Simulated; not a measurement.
ZrTi2C3: balancing the decomposition

Level of theory: DFT PBE, scalar-relativistic, plane waves, PAW. All cells share a 420 eV cutoff and Γ-centred k meshes spaced at most about 0.3 Å⁻¹ (about 0.25 or finer for metals, 2π included). No spin polarisation.

The zero of energy is the elements' standard structures at the same level; no fitted shifts are applied.

These are static total energies at zero pressure. The reference form of C is held partly by dispersion forces, which this level lacks.

A trial structure of ZrTi2C3 (reached from: Zr and Ti ordered on rock salt sites; relaxed: space group P-3m1 (No. 164), a = 3.165 Å, c = 7.710 Å) has a formation energy of -0.784 eV/atom. At its composition the lowest mixture among the elements and 10 reference phases computed alike (others may be missing) consists of these:

```tsv
phase	source	ΔE_f (eV/atom)
TiC (Fm-3m)	textbook type	-0.831
ZrC (Fm-3m)	textbook type	-0.858
```

Question: Write the balanced decomposition and find its energy per atom, per formula unit and per mole of formula units.

Answer: Balancing Zr, Ti and C gives ZrTi2C3 → 2 TiC + ZrC. The left side holds 6 atoms, and the products take 4/6 (TiC) and 2/6 (ZrC) of them. The mixture therefore lies at 4/6 × (-0.831) + 2/6 × (-0.858) = -0.840 eV/atom. The reaction energy is -0.840 − (-0.784) = -0.056 eV/atom. Times 6 atoms that is -0.336 eV per ZrTi2C3, and times 96.485 it is -32 kJ per mole of ZrTi2C3. Decomposition is downhill, so the trial structure is unstable against this mixture.
